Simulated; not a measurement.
Theory: DFT PBE, scalar-relativistic, plane waves, PAW. Settings: cutoff 420 eV, Γ-centred meshes spaced at most about 0.3 Å⁻¹, and about 0.25 Å⁻¹ or finer for metals (2π included), Gaussian smearing. Spin is collinear.

Each guess is relaxed in cell and atoms at zero pressure, on a coarse mesh first where it starts far from rest and then on a converged one. The steps can't lower the symmetry of the start, but it can rise. Energies are static (0 K, no zero-point motion).

Two unrelaxed guesses for Al3VN4:

A. (collinear spin from parallel moments)

```cif
data_structure
_symmetry_space_group_name_H-M 'Pm-3m'
_symmetry_Int_Tables_number 221
_cell_length_a 4.6703
_cell_length_b 4.6703
_cell_length_c 4.6703
_cell_angle_alpha 90.000
_cell_angle_beta 90.000
_cell_angle_gamma 90.000
_cell_volume 101.87
loop_
_atom_site_label
_atom_site_type_symbol
_atom_site_symmetry_multiplicity
_atom_site_Wyckoff_symbol
_atom_site_fract_x
_atom_site_fract_y
_atom_site_fract_z
_atom_site_occupancy
Al1 Al 3 d 0.50000 0.00000 0.00000 1
V1 V 1 b 0.50000 0.50000 0.50000 1
N1 N 3 c 0.00000 0.50000 0.50000 1
N2 N 1 a 0.00000 0.00000 0.00000 1
```

B. (collinear spin from parallel moments)

```cif
data_structure
_symmetry_space_group_name_H-M 'Cmmm'
_symmetry_Int_Tables_number 65
_cell_length_a 6.6048
_cell_length_b 9.3405
_cell_length_c 3.3024
_cell_angle_alpha 90.000
_cell_angle_beta 90.000
_cell_angle_gamma 90.000
_cell_volume 203.73
loop_
_atom_site_label
_atom_site_type_symbol
_atom_site_symmetry_multiplicity
_atom_site_Wyckoff_symbol
_atom_site_fract_x
_atom_site_fract_y
_atom_site_fract_z
_atom_site_occupancy
Al1 Al 4 f 0.25000 0.25000 0.50000 1
Al2 Al 2 b 0.50000 0.00000 0.00000 1
V1 V 2 a 0.00000 0.00000 0.00000 1
N1 N 4 i 0.50000 0.75000 0.00000 1
N2 N 4 h 0.75000 0.00000 0.50000 1
```

Task: Which guess leads to the lower structure, and by how much?

Result: B ends lower, by 23 meV/atom. A: Pm-3m at 12.7 Å³/atom → Pm-3m at 8.6 Å³/atom; B: Cmmm at 12.7 Å³/atom → Cmmm at 8.7 Å³/atom. Counting N atoms around Al and V (those within 1.25 times the shortest such distance or 1.15 times the sum of covalent radii), the end of A and the end of B both have Al 6, V 6. End of A. Conventional cell: a = 4.105 Å. Around Al lie 6 N at 2.05 Å, 4 V at 2.90 Å and 8 Al at 2.90 Å; V has 6 N at 2.05 Å and 12 Al at 2.90 Å; around N on a site of symmetry 4/mmm lie 2 V at 2.05 Å and 4 Al at 2.05 Å; 1 more site not described. End of B. Conventional cell: a = 5.824 Å, b = 8.275 Å, c = 2.878 Å. Al on a site of symmetry 2/m has 6 N at 2.05–2.07 Å, 8 Al at 2.88–2.91 Å and 4 V at 2.91 Å; V is surrounded by 6 N at 2.08–2.11 Å, 2 V at 2.88 Å and 10 Al at 2.91 Å; around N on a site of symmetry m2m lie 5 Al at 2.03–2.05 Å and 1 V at 2.11 Å; 2 more sites not described.

Cells without such a test can be saddle points. Shaken at random and relaxed again, the end of B came back. Neither end is the lowest form computed: that has Al and V ordered on rock salt sites, space group P4/mmm (No. 123) and lies 22 meV/atom below the better end. For metals, differences of a few meV/atom aren't resolved. The magnetic state reached may not be the lowest. Some types were kept out of the candidates beforehand, so the set may lack a known form.
